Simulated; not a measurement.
Input

```yaml
crystal:
  lattice:
    - [-1.5969614455, 1.5969614455, 1.5969614455]
    - [1.5969614455, -1.5969614455, 1.5969614455]
    - [1.5969614455, 1.5969614455, -1.5969614455]
  atoms:
    - { symbol: W, position: [0.0, 0.0, 0.0] }
hamiltonian:
  xc: revpbe
  pseudopotentials:
    kind: paw_fr
    paw:
      W: "pseudopotentials/W.paw"
basis:
  ecutwfc: 420
  fft_grid_basis: typed
kpoints:
  mp_grid: { grid: [14, 14, 14], shift: [0, 0, 0] }
magnetization:
  noncollinear: true
  spin_orbit: true
scf:
  occupations: { method: fermi_dirac, width: 0.1 }
```

Terminal output

```
Engine: dft, x86_64-unknown-linux-gnu
Pseudopotentials: kind: paw_fr
Pseudopotential: W, paw_fr, valence charge 14, recommended cutoff 420 eV (normal) 
Functional definition: revPBE
  parameter kappa = 1.245
  parameter beta = 0.06672455060314922
  exchange = pbe_x(kappa = kappa, mu = beta*pi^2/3)
  correlation = pbe_c(beta = beta)
non-collinear run that drives no moment, with spin-orbit: no starting moment large enough to seed its density (crystal.atoms[].spin), no starting occupations that ask for one, no magnetisation constraint and no magnetic field, so the semilocal B_xc is pinned to zero
Crystal: 1 atoms, lattice volume = 16.291 Å³
Basis set: ecut = 420 eV, 321 PW (Γ)
Bands: 22, of which v1, the nominal top of the filled ones, is band 14 counted from 1 (13 counted from 0)
Symmetry: 48 space group operations + 48 with time reversal
Magnetic group: BNS 229.141 (UNI 1643), of the structure as read, at distance tolerance 2.5e-5 Å
k-points: 104 of 2744
Projection manifold: j_resolved (fully-relativistic pseudo-atomic orbitals)
Non-local potential: W, projectors of the file, l = 0: 3, l = 1: 4, l = 2: 4, l = 3: 2
PAW form: soft (Blöchl's): semilocal exchange-correlation on the pseudo side does not see the compensation charge
PAW frozen core: W, regenerated for the run's functional, and the local potential with it (the file was generated under x = pbe(κ = 0.804, μ = 0.2195149727645171), c = pbe(β = 0.06672455060314922))
PAW one-centre angular grid: W, 590 points (default); XC on 64 Gauss nodes
Initial density: superposition of atomic densities (chi_scale 0.1, normalization cell)
Initial wavefunctions: pseudopotential atomic-orbital guess
Functional: x = revpbe(κ = 1.245, μ = 0.2195149727645171), c = pbe(β = 0.06672455060314922)
SCF iter   1: F=—  HF=-10418.692914 eV  |F-HF|=—  |Δ(HF+E_count)|=         —  Δρ=6.21e-2  dr2=5.19e-1  dr2_m=0.00e0 (ungated)  ethr=3.10e-3  |M|=0.00e0 ∫|m|=0.00e0 μB  |m|>n=0.0e0 m-floor=0.0e0 τ_xc=0.0e0  β_m=0.30  ⟨swp⟩=6.2  Hψ=5978  notcnv=0  defer=2
SCF iter   2: F=—  HF=-10418.559093 eV  |F-HF|=—  |Δ(HF+E_count)|=   1.34e-1  Δρ=3.81e-2  dr2=1.55e-1  dr2_m=0.00e0 (ungated)  ethr=3.10e-3  |M|=0.00e0 ∫|m|=0.00e0 μB  |m|>n=0.0e0 m-floor=0.0e0 τ_xc=0.0e0  β_m=0.48  ⟨swp⟩=2.1  Hψ=1892  notcnv=0  defer=172
SCF iter   3: F=—  HF=-10418.524880 eV  |F-HF|=—  |Δ(HF+E_count)|=   3.42e-2  Δρ=9.50e-3  dr2=4.69e-3  dr2_m=0.00e0 (ungated)  ethr=1.11e-3  |M|=0.00e0 ∫|m|=0.00e0 μB  |m|>n=0.0e0 m-floor=0.0e0 τ_xc=0.0e0  β_m=0.69  ⟨swp⟩=2.9  Hψ=1988  notcnv=0  defer=172
SCF iter   4: F=—  HF=-10418.525659 eV  |F-HF|=—  |Δ(HF+E_count)|=   7.78e-4  Δρ=9.38e-4  dr2=1.53e-4  dr2_m=0.00e0 (ungated)  ethr=3.35e-5  |M|=0.00e0 ∫|m|=0.00e0 μB  |m|>n=0.0e0 m-floor=0.0e0 τ_xc=0.0e0  β_m=0.69  ⟨swp⟩=2.1  Hψ=1844  notcnv=0  defer=172
SCF iter   5: F=—  HF=-10418.525600 eV  |F-HF|=—  |Δ(HF+E_count)|=   5.91e-5  Δρ=8.61e-5  dr2=2.04e-7  dr2_m=0.00e0 (ungated)  ethr=1.09e-6  |M|=0.00e0 ∫|m|=0.00e0 μB  |m|>n=0.0e0 m-floor=0.0e0 τ_xc=0.0e0  β_m=0.84  ⟨swp⟩=2.0  Hψ=1621  notcnv=0  defer=172
SCF iter   6: F=—  HF=-10418.525598 eV  |F-HF|=—  |Δ(HF+E_count)|=   1.23e-6  Δρ=6.39e-6  dr2=5.48e-9  dr2_m=0.00e0 (ungated)  ethr=7.14e-10  |M|=0.00e0 ∫|m|=0.00e0 μB  |m|>n=0.0e0 m-floor=0.0e0 τ_xc=0.0e0  β_m=0.78  ⟨swp⟩=2.4  Hψ=2353  notcnv=0
SCF iter   7: F=-10418.525598 eV  HF=-10418.525598 eV  |F-HF|=2.00e-11  |Δ(HF+E_count)|=   1.22e-9  Δρ=9.10e-7  dr2=7.30e-11  dr2_m=0.00e0 (ungated)  ethr=3.91e-11  |M|=0.00e0 ∫|m|=0.00e0 μB  |m|>n=0.0e0 m-floor=0.0e0 τ_xc=0.0e0  ⟨swp⟩=1.0  Hψ=3217  notcnv=0
SCF 1 converged in 7 iterations: F = -10418.525598 eV  dr2 = 7.30e-11
SCF converged after 7 iterations
Magnetization: |M| = 0.0000 μB,  M = (+0.0000, +0.0000, +0.0000) μB
Absolute magnetization: 0.0000 μB (∫|m|)
  site 0: m = (+0.0000, +0.0000, +0.0000) μB, |m| = 0.0000 μB  (R = 1.14 Å)
Free energy (F): -10418.525598 eV
Harris-Foulkes:  -10418.525598 eV  (|F-HF|=2.00e-11)
Internal energy: -10418.509080 eV  (E = F + TS)
E sigma→0 (E₀):  -10418.517339 eV
Entropy (-TS):   -0.016518 eV (-16.518 meV/atom)
Fermi energy:    22.004311 eV
--- Per-component energies (eV) ---
  E_band       = -92.946549
  E_kinetic    = 448.980557
  E_local      = -616.329626  (includes V_loc(G=0)·N_el)
  E_nonlocal   = -5.090807
  E_hartree    = 220.375431
  E_xc         = -266.619296
  E_vxc        = -238.248088  (∫ρ·V_xc dr)
  E_paw        = -8591.895518  (= ΣΔE_a)
  E_vpaw       = -123.009565  (= ΣTr[D̂ρ^β])
  E_aug_tail   = -0.000070  (compensation charges beyond the density's cutoff)
  E_ewald      = -1607.916027
  E_core_change = -0.013725  (= ΣΔE_core)
  E_smearing   = -0.016518  (= −TS)
  E_closure    = 0.000000  (closes the sum)
  Σ components = -10418.525598   (vs F -10418.525598, Δ=0.00e0)
```

The run behind this took 5.1 s (wall time) on one thread (processor not recorded). The program was a development build.
